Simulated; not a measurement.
# linear B chain: period, moment and channels by functional

Wanted: the relaxed geometry and the open channels of the linear B chain, by several methods.

Calculated with an electronic-structure code; DFT PBE, plane waves, PAW; relaxation of a chain's period, in the first sound run; inputs show where later runs differ.

Report form: the programs' logs are mostly left out.

### 1. Starting point

The cell holds 1 atom: 1 B. Its edges and angles: a = 7.500 Å, b = 7.500 Å, c = 1.562 Å, α = 90.0°, β = 90.0°, γ = 90.0°. Vacuum lies along a and b. The structure's axis is c.

### 2. Relaxing the period, level PBE, cutoff 420 eV

Band widths follow the bond lengths, so the chain is relaxed first. The atoms and the third cell vector are free; the box across stays fixed as vacuum. Moments are seeded so that a magnetic state can form if it lies lower. A Fermi-Dirac smearing is set since the result may be a metal. The pressure printed is a third of the stress's trace over the whole box, vacuum included; only the stress along the axis is relaxed.

Input file input.yaml:

```yaml
crystal:
  lattice:
    - [7.5, 0.0, 0.0]
    - [0.0, 7.5, 0.0]
    - [0.0, 0.0, 1.5624]
  atoms:
    - { symbol: B, position: [0.5, 0.5, 0.0], spin: 0.3 }
magnetization:
  spin_polarized: true
kpoints:
  mp_grid: { grid: [1, 1, 52] }
scf:
  occupations: { method: fermi_dirac, width: 0.05 }
hamiltonian:
  xc: pbe
relax:
  cell: { fix: [a, b, alpha, beta, gamma] }
  max_steps: 60
```

Launch:

```
dft run input.yaml --threads 4 --pin off --max-ram 8192MiB --backend cpu --events-out ev --progress --plain --runs-dir out
```

It took 2.8 s on 4 threads of Arm Neoverse V1, shared host; peak memory 0.32 GiB.

Relaxation path:

```csv
step,energy less that of the first step (eV),largest force component (eV/Å),pressure (GPa),volume (Å³)
1,0.0000,0.0000,-0.33,87.89
2,-0.0023,0.0000,-0.10,87.41
3,-0.0027,0.0000,0.05,87.13
4*,-0.0026,0.0000,0.04,87.13
```

Relaxation steps marked * repeat the geometry before them on a plane-wave basis chosen anew for their cell, so energy and pressure can jump there.

```csv
cell as run,before,after,change
c (Å),1.562,1.549,-0.9 %
```

The relaxed structure:

```xyz
1
Lattice="7.5000 0.0000 0.0000 0.0000 7.5000 0.0000 0.0000 0.0000 1.5490" Properties=species:S:1:pos:R:3
B     3.7500    3.7500    0.0000
```

Numbers from this step:

* energy at zero smearing: -154.2368 eV
* cell length along the wire: 1.549 Å

The cell's length comes to 1.549 Å with no moment.

### 3. The perfect wire, level PBE, cutoff 420 eV

This step: DFT PBE, plane waves, PAW; channels and complex bands of a perfect chain.

At the relaxed period the Bloch states of the perfect chain are found at each energy: those that move forward count the open channels, and those that decay describe how a disturbance dies away inside the wire itself. An energy step of 0.035 eV is under the 0.039 eV that the program asks for its thermal average at 300 K.

Input file input.yaml:

```yaml
crystal:
  lattice:
    - [7.5, 0.0, 0.0]
    - [0.0, 7.5, 0.0]
    - [0.0, 0.0, 1.5490475458]
  atoms:
    - { symbol: B, position: [0.5, 0.5, 0.0] }
kpoints:
  mp_grid: { grid: [1, 1, 52] }
  band_path: { path: ["Γ", Z], npoints: 60 }
scf:
  occupations: { method: fermi_dirac, width: 0.05 }
hamiltonian:
  xc: pbe
output:
  transmission:
    e_range: [-2, 2]
    de: 0.035
    kmesh: [1, 1]
    reduced_basis: true
    leads: [[0, 0]]
  dos: { projected: true, e_range: [-6, 4] }
  write_potential: true
  write_density: true
  volumetric_format: npy
  elf: true
```

Elapsed: 4.7 s, on 4 threads; peak memory 0.34 GiB.

Numbers from this step:

```yaml
channels_at_the_energy_nearest_the_fermi_level_one_spin: 2
conductance_of_the_lead_as_this_run_defines_it: 2.000 G₀
band_gap: 0 eV
```

Open channels of the lead, one spin against energy, zero at the Fermi level:

```csv
energy (eV),"open channels of the lead, one spin"
-0.985,0
-0.810,2
-0.600,2
-0.390,2
-0.215,2
-0.005,2
0.205,2
0.415,2
0.590,2
0.800,2
1.010,2
1.185,2
1.395,2
1.605,2
1.815,2
```

The slowest values at each energy, most degenerate partners merged, listed up to 1.5 1/Å. The Im kz of the slowest decaying states by energy, zero at the Fermi level:

```csv
energy (eV),decay 1 (Å⁻¹),decay 2 (Å⁻¹),decay 3 (Å⁻¹),decay 4 (Å⁻¹)
-2.0000,0.293,0.537,1.35,1.50
-1.7550,0.349,0.470,1.33,1.48
-1.5100,0.393,0.394,1.30,1.45
-1.2650,0.296,0.432,1.27,1.43
-0.9850,0.106,0.468,1.24,1.41
-0.7400,0.495,1.22,1.38,1.48
-0.4950,0.519,1.19,1.36,1.46
-0.2500,0.540,1.16,1.34,1.44
-0.0050,0.558,1.13,1.31,1.41
0.2400,0.574,1.10,1.29,1.39
0.4850,0.587,1.07,1.26,1.37
0.7650,0.601,1.04,1.23,1.34
1.0100,0.611,1.00,1.21,1.32
1.2550,0.620,0.971,1.18,1.29
1.5000,0.627,0.936,1.15,1.27
1.7450,0.633,0.900,1.12,1.24
```

The electronic bands at the labelled points (eV, zero at the Fermi level):

```csv
point,band 1,band 2,band 3,band 4,band 5
Γ,-8.12,-0.94,-0.94,4.70,6.55
halfway,-5.89,2.78,2.78,8.32,10.47
Z,-2.52,8.97,11.07,11.07,17.69
```

ELF in the ca plane at fractional y = 0.500, with atoms of B within 0.2 Å of it. It is the smooth field of the valence electrons, not physical close to the nuclei.

Ten even steps from '0' (0.00) to '9' (0.96), each cell a mean:
```
00000000
00000000
00000000
00000000
00011100
11222221
22334332
44566654
45788875
35799975
02799972
01799971
02799972
24799974
45788875
45667665
33445443
22222222
11111111
00000000
00000000
00000000
00000000
00000000
```
Columns run along c (1.5 Å), rows up along a (7.5 Å). Atoms in or near the plane, at fractional coordinates: B at (0.00, 0.50).

Electrostatic potential energy in the ca plane at fractional y = 0.500, with atoms of B within 0.2 Å of it. With pseudopotentials it is smooth inside the atoms' cores, unlike the true potential.

Values in eV, 24 rows by 8 columns, each cell a mean:
```
  1   1   1   1   1   1   1   1
  1   1   1   1   1   1   1   1
  1   1   1   1   1   1   1   1
  1   1   1   1   1   1   1   1
  1   1   1   1   1   1   1   1
  1   1   1   1   1   1   1   1
  1   1   1   1   1   1   1   1
 -1  -1   0   0   0   0   0  -1
 -5  -5  -3  -2  -2  -2  -3  -5
-20 -18 -12  -7  -6  -7 -12 -18
-51 -47 -35 -18 -11 -18 -35 -47
-53 -53 -50 -28 -16 -28 -50 -53
-53 -51 -42 -22 -13 -22 -42 -51
-33 -29 -19 -10  -8 -10 -19 -29
 -8  -7  -5  -4  -3  -4  -5  -7
 -2  -2  -1  -1  -1  -1  -1  -2
  0   0   0   0   1   0   0   0
  1   1   1   1   1   1   1   1
  1   1   1   1   1   1   1   1
  1   1   1   1   1   1   1   1
  1   1   1   1   1   1   1   1
  1   1   1   1   1   1   1   1
  1   1   1   1   1   1   1   1
  1   1   1   1   1   1   1   1
```
Columns run along c (1.5 Å; values clipped at the 3rd and 97th percentile), rows up along a (7.5 Å). Atoms in or near the plane, at fractional coordinates: B at (0.00, 0.50).

Valence density in the ca plane at fractional y = 0.500, with atoms of B within 0.2 Å of it. It is the smooth field of the valence electrons, not physical close to the nuclei.

Ten even steps from '_' (0.0 e/Å³) to '@' (1.3 e/Å³), each cell a mean:
```
________________
________________
________________
________________
________________
________________
________________
________________
................
::--------------
--==**######**==
::==%%@@@@@@%%==
--==##%%%%%%##==
----====++====--
....::::::::::..
________________
________________
________________
________________
________________
________________
________________
________________
________________
```
Columns run along c (1.5 Å), rows up along a (7.5 Å). Atoms in or near the plane, at fractional coordinates: B at (0.00, 0.50).

By hand: the program gives 2.7549 × 10^14 S/m² over the cell's cross-section of 56.25 Å² = 5.625 × 10^-19 m², so one cell conducts 1.550 × 10^-4 S. Divided by G0 = 2e²/h = 7.748 × 10^-5 S this is 2.00 G0, a resistance of 6.45 kΩ.

At the computed energy nearest the Fermi level there are 2 channels a spin, and the thermal average gives 2.00 G₀.

### 4. Relaxation of atoms and period

This step: DFT PBEsol, plane waves, PAW; relaxation of a chain's period.

The relaxation is repeated under another functional. PBEsol weakens PBE's gradient terms and usually lands between LDA and PBE.

Input file input.yaml:

```yaml
crystal:
  lattice:
    - [7.5, 0.0, 0.0]
    - [0.0, 7.5, 0.0]
    - [0.0, 0.0, 1.5624]
  atoms:
    - { symbol: B, position: [0.5, 0.5, 0.0], spin: 0.3 }
magnetization:
  spin_polarized: true
kpoints:
  mp_grid: { grid: [1, 1, 52] }
scf:
  occupations: { method: fermi_dirac, width: 0.05 }
hamiltonian:
  xc: pbesol
relax:
  cell: { fix: [a, b, alpha, beta, gamma] }
  max_steps: 60
```

Elapsed: 2.8 s, on 4 threads; peak memory 0.32 GiB; 9.9 s of CPU time.

Relaxation path:

```csv
step,energy less that of the first step (eV),largest force component (eV/Å),pressure (GPa),volume (Å³)
1,0.0000,0.0000,-0.33,87.89
2,-0.0023,0.0000,-0.10,87.41
3,-0.0027,0.0000,0.04,87.13
4*,-0.0026,0.0000,0.04,87.13
```

Relaxation steps marked * repeat the geometry before them on a plane-wave basis chosen anew for their cell, so energy and pressure can jump there.

```csv
cell as run,before,after,change
c (Å),1.562,1.549,-0.9 %
```

The relaxed structure:

```cif
data_structure
_symmetry_space_group_name_H-M 'P 1'
_symmetry_Int_Tables_number 1
_cell_length_a 7.5000
_cell_length_b 7.5000
_cell_length_c 1.5490
_cell_angle_alpha 90.000
_cell_angle_beta 90.000
_cell_angle_gamma 90.000
_cell_volume 87.13
loop_
_atom_site_label
_atom_site_type_symbol
_atom_site_fract_x
_atom_site_fract_y
_atom_site_fract_z
_atom_site_occupancy
B1 B 0.50000 0.50000 0.00000 1
```

The cell's length comes to 1.549 Å, -0.0 % against the first run, with no moment.

The cell shrank by 0.9 % in its periodic edges.

### 5. The perfect wire, level PBEsol, cutoff 420 eV

This step: DFT PBEsol, plane waves, PAW; channels and complex bands of a perfect chain.

The channels are counted again under PBEsol, at the period that it gave.

Input file input.yaml:

```yaml
crystal:
  lattice:
    - [7.5, 0.0, 0.0]
    - [0.0, 7.5, 0.0]
    - [0.0, 0.0, 1.548987413]
  atoms:
    - { symbol: B, position: [0.5, 0.5, 0.0] }
kpoints:
  mp_grid: { grid: [1, 1, 52] }
  band_path: { path: ["Γ", Z], npoints: 60 }
scf:
  occupations: { method: fermi_dirac, width: 0.05 }
hamiltonian:
  xc: pbesol
output:
  transmission:
    e_range: [-2, 2]
    de: 0.035
    kmesh: [1, 1]
    reduced_basis: true
    leads: [[0, 0]]
  dos: { projected: true, e_range: [-6, 4] }
```

Run time: 4.4 s. Hardware: 4 threads; peak memory 0.33 GiB.

At the computed energy nearest the Fermi level there are 2 channels a spin, and the thermal average gives 2.00 G₀.

### 6. The relaxed wire, cutoff 500 eV

This step: DFT r2SCAN, plane waves, PAW; relaxation of a chain's period.

The relaxation is repeated under another functional. r2SCAN also reads the kinetic-energy density; it often gives larger moments and wider gaps than PBE, at a higher cost. Against the first PBE run of this kind, the cutoff is 500 eV against 420.

Input file input.yaml:

```yaml
crystal:
  lattice:
    - [7.5, 0.0, 0.0]
    - [0.0, 7.5, 0.0]
    - [0.0, 0.0, 1.5624]
  atoms:
    - { symbol: B, position: [0.5, 0.5, 0.0], spin: 0.3 }
magnetization:
  spin_polarized: true
kpoints:
  mp_grid: { grid: [1, 1, 52] }
scf:
  occupations: { method: fermi_dirac, width: 0.05 }
hamiltonian:
  xc: r2scan
relax:
  cell: { fix: [a, b, alpha, beta, gamma] }
  max_steps: 60
```

The job ended after 9.2 s (4 threads; peak memory 0.53 GiB; 35 s of CPU time).

The steps of the relaxation:

```csv
step,energy less that of the first step (eV),largest force component (eV/Å),pressure (GPa),volume (Å³)
1,0.0000,0.0000,-0.49,87.89
2,-0.0046,0.0000,-0.15,87.20
3,-0.0053,0.0000,0.05,86.82
4*,-0.0053,0.0000,0.05,86.82
```

Relaxation steps marked * repeat the geometry before them on a plane-wave basis chosen anew for their cell, so energy and pressure can jump there.

```csv
cell as run,before,after,change
c (Å),1.562,1.543,-1.2 %
```

Final coordinates:

```cif
data_structure
_symmetry_space_group_name_H-M 'P 1'
_symmetry_Int_Tables_number 1
_cell_length_a 7.5000
_cell_length_b 7.5000
_cell_length_c 1.5435
_cell_angle_alpha 90.000
_cell_angle_beta 90.000
_cell_angle_gamma 90.000
_cell_volume 86.82
loop_
_atom_site_label
_atom_site_type_symbol
_atom_site_fract_x
_atom_site_fract_y
_atom_site_fract_z
_atom_site_occupancy
B1 B 0.50000 0.50000 0.00000 1
```

The cell's length comes to 1.543 Å, -0.4 % against the first run, with no moment.

The cell shrank by 1.2 % in its periodic edges.

### 7. The perfect wire, level r2SCAN, cutoff 500 eV

This step: DFT r2SCAN, plane waves, PAW; channels and complex bands of a perfect chain.

The channels are counted again under r2SCAN, at the period that it gave. Its window is narrower, to save time.

Input file input.yaml:

```yaml
crystal:
  lattice:
    - [7.5, 0.0, 0.0]
    - [0.0, 7.5, 0.0]
    - [0.0, 0.0, 1.5434752869]
  atoms:
    - { symbol: B, position: [0.5, 0.5, 0.0] }
kpoints:
  mp_grid: { grid: [1, 1, 52] }
  band_path: { path: ["Γ", Z], npoints: 60 }
scf:
  occupations: { method: fermi_dirac, width: 0.05 }
hamiltonian:
  xc: r2scan
output:
  transmission:
    e_range: [-0.7, 0.7]
    de: 0.035
    kmesh: [1, 1]
    reduced_basis: true
    leads: [[0, 0]]
  dos: { projected: true, e_range: [-6, 4] }
```

It took 6.1 s on 4 threads; peak memory 0.58 GiB; 20 s of CPU time.

At the computed energy nearest the Fermi level there are 2 channels a spin, and the thermal average gives 2.00 G₀.

### 8. Relaxing the period

This step: DFT LDA, plane waves, PAW; relaxation of a chain's period.

The relaxation is repeated under another functional. LDA has no gradient terms and tends to overbind, so it marks the short end of the likely bond lengths.

Input file input.yaml:

```yaml
crystal:
  lattice:
    - [7.5, 0.0, 0.0]
    - [0.0, 7.5, 0.0]
    - [0.0, 0.0, 1.5624]
  atoms:
    - { symbol: B, position: [0.5, 0.5, 0.0], spin: 0.3 }
magnetization:
  spin_polarized: true
kpoints:
  mp_grid: { grid: [1, 1, 52] }
scf:
  occupations: { method: fermi_dirac, width: 0.05 }
hamiltonian:
  xc: lda
relax:
  cell: { fix: [a, b, alpha, beta, gamma] }
  max_steps: 60
```

It took 2.4 s on 4 threads; peak memory 0.3 GiB.

Relaxation path:

```csv
step,energy less that of the first step (eV),largest force component (eV/Å),pressure (GPa),volume (Å³)
1,0.0000,0.0000,-0.61,87.89
2,-0.0071,0.0000,-0.21,87.06
3,-0.0083,0.0000,0.05,86.56
4*,-0.0081,0.0000,0.05,86.56
```

Relaxation steps marked * repeat the geometry before them on a plane-wave basis chosen anew for their cell, so energy and pressure can jump there.

```csv
cell as run,before,after,change
c (Å),1.562,1.539,-1.5 %
```

The relaxed structure:

```cif
data_structure
_symmetry_space_group_name_H-M 'P 1'
_symmetry_Int_Tables_number 1
_cell_length_a 7.5000
_cell_length_b 7.5000
_cell_length_c 1.5388
_cell_angle_alpha 90.000
_cell_angle_beta 90.000
_cell_angle_gamma 90.000
_cell_volume 86.56
loop_
_atom_site_label
_atom_site_type_symbol
_atom_site_fract_x
_atom_site_fract_y
_atom_site_fract_z
_atom_site_occupancy
B1 B 0.50000 0.50000 0.00000 1
```

The cell's length comes to 1.539 Å, -0.7 % against the first run, with no moment.

The cell shrank by 1.5 % in its periodic edges.

### 9. The wire at its relaxed period, level LDA, cutoff 420 eV

This step: DFT LDA, plane waves, PAW; channels and complex bands of a perfect chain.

The channels are counted again under LDA, at the period that it gave.

Input file input.yaml:

```yaml
crystal:
  lattice:
    - [7.5, 0.0, 0.0]
    - [0.0, 7.5, 0.0]
    - [0.0, 0.0, 1.5387688873]
  atoms:
    - { symbol: B, position: [0.5, 0.5, 0.0] }
kpoints:
  mp_grid: { grid: [1, 1, 52] }
  band_path: { path: ["Γ", Z], npoints: 60 }
scf:
  occupations: { method: fermi_dirac, width: 0.05 }
hamiltonian:
  xc: lda
output:
  transmission:
    e_range: [-2, 2]
    de: 0.035
    kmesh: [1, 1]
    reduced_basis: true
    leads: [[0, 0]]
  dos: { projected: true, e_range: [-6, 4] }
```

Elapsed: 3.5 s, on 4 threads; peak memory 0.32 GiB.

Open channels of the lead, one spin against energy, zero at the Fermi level:

energy (eV), open channels of the lead, one spin and a bar:
```
   -0.985       0.00 
   -0.915       2.00 ##############################
   -0.810       2.00 ##############################
   -0.705       2.00 ##############################
   -0.600       2.00 ##############################
   -0.495       2.00 ##############################
   -0.390       2.00 ##############################
   -0.285       2.00 ##############################
   -0.215       2.00 ##############################
   -0.110       2.00 ##############################
   -0.005       2.00 ##############################
    0.100       2.00 ##############################
    0.205       2.00 ##############################
    0.310       2.00 ##############################
    0.415       2.00 ##############################
    0.485       2.00 ##############################
    0.590       2.00 ##############################
    0.695       2.00 ##############################
    0.800       2.00 ##############################
    0.905       2.00 ##############################
    1.010       2.00 ##############################
    1.115       2.00 ##############################
    1.185       2.00 ##############################
    1.290       2.00 ##############################
    1.395       2.00 ##############################
    1.500       2.00 ##############################
    1.605       2.00 ##############################
    1.710       2.00 ##############################
    1.815       2.00 ##############################
    1.885       2.00 ##############################
```

At the computed energy nearest the Fermi level there are 2 channels a spin, and the thermal average gives 2.00 G₀.

### 10. Comparing the runs

Times are for 4 threads of Arm Neoverse V1, shared host. The series side by side:

```csv
no.,level,conductance of the lead as this run defines it (G₀),time,memory (GiB)
1,PBE,2.000,4.7 s,0.34
2,PBEsol,2.000,4.4 s,0.33
3,r2SCAN,2.000,6.1 s,0.58
4,LDA,2.000,3.5 s,0.32
```

### 11. Relaxation of atoms and period, cutoff 630 eV

This step: DFT PBE, plane waves, PAW (JTH); relaxation of a chain's period.

The same functional on other atomic datasets tests how far the result hangs on the treatment of the cores. Against the first PBE run of this kind, the cutoff is 630 eV against 420.

Input file input.yaml:

```yaml
crystal:
  lattice:
    - [7.5, 0.0, 0.0]
    - [0.0, 7.5, 0.0]
    - [0.0, 0.0, 1.5624]
  atoms:
    - { symbol: B, position: [0.5, 0.5, 0.0], spin: 0.3 }
magnetization:
  spin_polarized: true
kpoints:
  mp_grid: { grid: [1, 1, 52] }
scf:
  occupations: { method: fermi_dirac, width: 0.05 }
hamiltonian:
  xc: pbe
  pseudopotentials: { kind: paw, source: jth }
relax:
  cell: { fix: [a, b, alpha, beta, gamma] }
  max_steps: 60
```

It took 4.8 s on 4 threads; peak memory 0.38 GiB; 16 s of CPU time.

The cell's length comes to 1.550 Å, +0.0 % against the first run, with no moment.

### 12. Relaxation of atoms and period

This step: DFT PBE, plane waves, PAW; relaxation of a chain's period.

No moment formed, so a run without spin should agree; this checks it and saves time.

input.yaml, the sections that differ from step 11:

```yaml
crystal:
  lattice:
    - [7.5, 0.0, 0.0]
    - [0.0, 7.5, 0.0]
    - [0.0, 0.0, 1.5624]
  atoms:
    - { symbol: B, position: [0.5, 0.5, 0.0] }
hamiltonian:
  xc: pbe
# kpoints, scf, relax: as in step 11
# magnetization: removed
```

Wall time 1.2 s (4 threads); peak memory 0.3 GiB.

The cell's length comes to 1.549 Å, -0.0 % against the first run, with spin left out.

### 13. Side by side

Times are for 4 threads of Arm Neoverse V1, shared host. The series side by side:

```csv
no.,level,cell length along the wire (Å),time,memory (GiB)
1,PBE,1.549,2.8 s,0.32
2,PBEsol,1.549,2.8 s,0.32
3,r2SCAN,1.543,9.2 s,0.53
4,LDA,1.539,2.4 s,0.3
5,"PBE, JTH files",1.550,4.8 s,0.38
6,"PBE, no spin",1.549,1.2 s,0.3
```

(Part 1 of 2 ends here.)

[Logs are printed without paths, hosts, clocks, repeated set-up lines and the standing remarks that a program may print on its own settings, such as how far it seeks lower states.]

[Hosts, paths, dates, database ids (printed as entryN), source tags and the programs' standing remarks are cut or masked in the printed files.]
